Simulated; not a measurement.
**A sheet of Ti2NF2 under strain**

A free-standing layer, 5 atoms in a cell of 2.882 × 2.882 Å at 120° (terminated MXene, hcp type), 5.13 Å between its outer nuclei, built from a prototype, its stability not tested in these runs. The program: PBE+D3(BJ), PAW, 420 eV, 15×15×1 mesh. It is strained by x per cent equally along both axes, atoms relaxed; y is the tensile stress along x per length. The small cell can't ripple, as a free sheet would under compression.

| x (%) | y (N/m) | vacuum level over E_F (eV) |
| --- | --- | --- |
| -4.0 | -14.62 | 5.16 |
| -2.0 | -6.68 | 5.08 |
| 0.0 | 0.01 | 5.01 |
| 2.0 | 5.67 | 4.95 |
| 4.0 | 10.40 | 4.91 |
| 7.0 | ? | ? |

Question: Fit y = c1 x + c2 x² to the other rows, give the stiffness, and predict the missing row.

Answer: Least squares on the rows shown. y = 3.1195 x − 0.13154 x². The stiffness C11 + C12 is 100 c1 = 312 N/m, and the parabola would peak at x = 12 %, far outside the rows, so that is no strength. At x = 7.0 the fit asked for gives 15.39 N/m. The run gave 15.96 N/m, so the fit is 0.57 N/m too low, 1.9 % of the span of the series, against an rms of 0.05 N/m on the fitted rows. The row lies outside the fitted range. With a term in x³ added, a fit to the same known rows predicts 16.22 N/m, a smaller miss on the other side.

In the withheld run the vacuum level lies 4.87 eV over E_F. Spin polarisation was left out, and a magnetic state may lie lower.

Wall time of the runs with 5 atoms in the input, where recorded: PBE+D3(BJ) relaxation (5 runs), 16 to 31 s each; PBE+D3(BJ) cell relaxation, 28 s. They ran on 2 threads (processor not recorded). Launch command: `dft run input.yaml --threads 2 --pin off --max-ram 6144MiB --backend cpu --events-out ev --progress --plain --runs-dir out`. Each time covers all that its run computed. The program was a development build.
